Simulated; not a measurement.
An input:

```yaml
crystal:
  lattice:
    - [3.8554417419, 0.0, 0.0]
    - [-1.927720871, 3.3389104912, 0.0]
    - [0.0, 0.0, 12.6231828833]
  atoms:
    - { symbol: Pr, position: [0.0, 1.0, 1.0], spin: 2.516 }
    - { symbol: Pr, position: [0.0, 1.0, 0.5], spin: 2.516 }
    - { symbol: Pr, position: [0.3333333333, 0.6666666667, 0.75], spin: 2.5 }
    - { symbol: Pr, position: [0.6666666667, 0.3333333333, 0.25], spin: 2.5 }
hamiltonian:
  xc: rpbe
  pseudopotentials:
    kind: paw
    paw:
      Pr: "pseudopotentials/Pr.paw"
basis:
  ecutwfc: 420
  fft_grid_basis: typed
kpoints:
  mp_grid: { grid: [13, 13, 4], shift: [0, 0, 0] }
magnetization:
  spin_polarized: true
scf:
  occupations: { method: fermi_dirac, width: 0.05 }
output:
  stress: true
```

Terminal output

```
band count auto-derived: 59 (N_el = 52.0; filled up to band 26; 38 by the electrons, moments and atoms)
Engine: dft, x86_64-unknown-linux-gnu
Pseudopotentials: kind: paw
Pseudopotential: Pr, paw, valence charge 13, recommended cutoff 420 eV (normal) 
Functional definition: RPBE
  parameter kappa = 0.804
  parameter beta = 0.06672455060314922
  exchange = rpbe_x(kappa = kappa, mu = beta*pi^2/3)
  correlation = pbe_c(beta = beta)
Crystal: 4 atoms, lattice volume = 162.498 Å³
Basis set: ecut = 420 eV, 3211 PW (Γ)
Bands: 59, of which v1, the nominal top of the filled ones, is band 26 counted from 1 (25 counted from 0)
Symmetry: 24 space group operations
Space group: P63/mmc (ITA 194), of the structure as read, at distance tolerance 5.5e-5 Å
Magnetic group: BNS 194.263 (UNI 1493), of the structure as read, at distance tolerance 5.5e-5 Å
k-points: 63 of 676
Non-local potential: Pr, projectors of the file, l = 0: 3, l = 1: 2, l = 2: 2, l = 3: 3
PAW form: soft (Blöchl's): semilocal exchange-correlation on the pseudo side does not see the compensation charge
PAW frozen core: Pr, regenerated for the run's functional, and the local potential with it (the file was generated under x = pbe(κ = 0.804, μ = 0.2195149727645171), c = pbe(β = 0.06672455060314922))
PAW one-centre angular grid: Pr, 590 points (default); XC on 64 Gauss nodes
Initial density: superposition of atomic densities (chi_scale 0.1, normalization cell)
Starting moments: Σ|m| = 10.032 μB on 4 of 4 sites
Initial wavefunctions: pseudopotential atomic-orbital guess
Functional: x = rpbe, c = pbe(β = 0.06672455060314922)
iter 1 solved again at ethr=1.62e-4 eV; its pass at ethr=3.10e-3 eV (dr2=8.40e-2 eV) is discarded
SCF iter   1: F=—  HF=-27774.684958 eV  |F-HF|=—  |Δ(HF+E_count)|=         —  Δρ=3.28e-2 (↑3.15e-2 ↓3.28e-2)  dr2=8.65e-2  dr2_m=1.52e0  M=10.240 μB ∫|m|=10.240 μB  β_m=0.30  ethr=1.62e-4  ⟨swp⟩=1.6  Hψ=32327  notcnv=0
Mixer restart at iter 1: flushing history
spin=Collinear: Kerker preconditioning applied to the charge; magnetization (m = ρ↑ − ρ↓) channel mixes plain (no charge-response kernel on spin).
SCF iter   2: F=—  HF=-27775.470806 eV  |F-HF|=—  |Δ(HF+E_count)|=         —  Δρ=2.46e-2 (↑2.46e-2 ↓2.34e-2)  dr2=2.87e-2  dr2_m=8.50e-1  M=10.428 μB ∫|m|=10.428 μB  β_m=0.30  ethr=1.62e-4  ⟨swp⟩=2.0  Hψ=12574  notcnv=0
...
Free energy (F): -27777.724410 eV
Harris-Foulkes:  -27777.724410 eV  (|F-HF|=7.53e-8)
Internal energy: -27777.536139 eV  (E = F + TS)
E sigma→0 (E₀):  -27777.630275 eV
Entropy (-TS):   -0.188271 eV (-47.068 meV/atom)
Fermi energy:    10.077710 eV
--- Per-component energies (eV) ---
  E_band       = -196.695451
  E_kinetic    = 1341.639246
  E_local      = -2770.335386  (includes V_loc(G=0)·N_el)
  E_nonlocal   = 289.155325
  E_hartree    = 963.606998
  E_xc         = -878.561308
  E_vxc        = -958.407960  (∫ρ·V_xc dr)
  E_paw        = -22633.504173  (= ΣΔE_a)
  E_vpaw       = -25.961108  (= ΣTr[D̂ρ^β])
  E_aug_tail   = -0.000001  (compensation charges beyond the density's cutoff)
  E_ewald      = -4089.185384
  E_core_change = -0.351456  (= ΣΔE_core)
  E_smearing   = -0.188271  (= −TS)
  E_closure    = 0.000000  (closes the sum)
  Σ components = -27777.724410   (vs F -27777.724410, Δ=0.00e0)
--- Stress (GPa, compression-positive) ---
       -1.216916      -0.186101       0.000000
       -0.186101      -1.002026       0.000000
        0.000000       0.000000      -1.343499
  P = ⅓ Tr σ = -1.1875 GPa (-11.875 kbar)
--- Band table (eV; the first three rows and the last of 294) ---
  k-point 0 ↑: bands = ["-26.0881", "-26.0496", "-26.0417", "-26.0027", "-8.5145", "-8.1353", "-8.1343", "-7.8247", "-7.8042", "-7.7860", "-7.7573", "-7.7571", "-7.7533", "-7.7178", "-7.7164", "-7.7011", "6.2375", "7.4790", "7.5015", "8.1615", "9.5929", "9.6501", "9.6791", "9.7555", "9.7952", "9.8535", "9.8907", "9.9035", "9.9224", "9.9384", "9.9590", "10.0150", "10.5498", "10.6099", "10.6257", "10.6437", "10.6521", "10.6574", "10.7004", "10.7381", "10.7383", "10.8239", "10.8335", "10.8581", "10.9469", "10.9519", "10.9604", "10.9826", "11.0044", "11.0317", "11.3394", "11.3520", "11.3874", "11.3930", "11.4408", "11.6069", "11.8149", "11.8310", "11.9222"]
  k-point 1 ↑: bands = ["-26.0849", "-26.0624", "-26.0289", "-26.0060", "-8.4867", "-8.2837", "-7.9811", "-7.8210", "-7.8002", "-7.7960", "-7.7762", "-7.7531", "-7.7472", "-7.7303", "-7.7216", "-7.7050", "6.3353", "7.0281", "7.8719", "8.1487", "9.6122", "9.6457", "9.7098", "9.7699", "9.7869", "9.8530", "9.8892", "9.9064", "9.9088", "9.9277", "9.9725", "10.0088", "10.5667", "10.6086", "10.6255", "10.6365", "10.6572", "10.6699", "10.6899", "10.7519", "10.7536", "10.8008", "10.8365", "10.8462", "10.9465", "10.9531", "10.9751", "10.9838", "10.9979", "11.0884", "11.3780", "11.3945", "11.4031", "11.4529", "11.4569", "11.4615", "11.7449", "11.7640", "11.8453"]
  k-point 2 ↑: bands = ["-26.0758", "-26.0758", "-26.0152", "-26.0152", "-8.4064", "-8.4064", "-7.8473", "-7.8473", "-7.8106", "-7.8106", "-7.7884", "-7.7884", "-7.7323", "-7.7323", "-7.7161", "-7.7161", "6.6142", "6.6142", "8.0790", "8.0790", "9.6335", "9.6335", "9.7628", "9.7628", "9.8222", "9.8222", "9.8889", "9.8889", "9.9148", "9.9148", "9.9927", "9.9927", "10.5974", "10.5974", "10.6272", "10.6272", "10.6714", "10.6714", "10.7210", "10.7210", "10.7912", "10.7912", "10.8112", "10.8112", "10.9472", "10.9472", "10.9886", "10.9886", "11.1583", "11.1583", "11.2337", "11.2337", "11.5073", "11.5073", "11.5146", "11.5146", "11.6986", "11.6986", "11.7151"]
  k-point 146 ↓: bands = ["-24.8423", "-24.8423", "-24.8226", "-24.8226", "-7.5221", "-7.5221", "-7.4773", "-7.4773", "-7.1173", "-7.1173", "-7.0561", "-7.0561", "-6.9938", "-6.9938", "-6.9216", "-6.9216", "9.1614", "9.1614", "9.3308", "9.3308", "9.8996", "9.8996", "11.1391", "11.1391", "11.2273", "11.2273", "11.5494", "11.5494", "11.6052", "11.6052", "11.6221", "11.6221", "11.6407", "11.6407", "11.6612", "11.6612", "11.6920", "11.6920", "11.7180", "11.7180", "12.0299", "12.0299", "12.1792", "12.1792", "12.2950", "12.2950", "12.3112", "12.3112", "12.3638", "12.3638", "12.3806", "12.3806", "12.4572", "12.4572", "12.6757", "12.6757", "12.9777", "12.9777", "14.7961"]
Error: SIGTERM received: cancelled ahead of the end of the searches for a lower state and the checks behind the self-consistent cycle: the result that stood is reported, with what was made of it, and may lie above the state on which the run would have ended. A resume of goes on from the state saved last, or from a result that was left at `state.next`, and makes the searches and checks that nothing else bars: give the resume the same folder of runs
Name the folder of runs with --runs-dir
```

The calculation hadn't finished when its time ran out.

Open f shells have many self-consistent states, so the state found may not be the lowest.

Cost: the RPBE equation of state behind this (4 atoms in its input) was stopped at its time limit after 14 min of wall time on 4 threads (processor not recorded). The program was a development build.
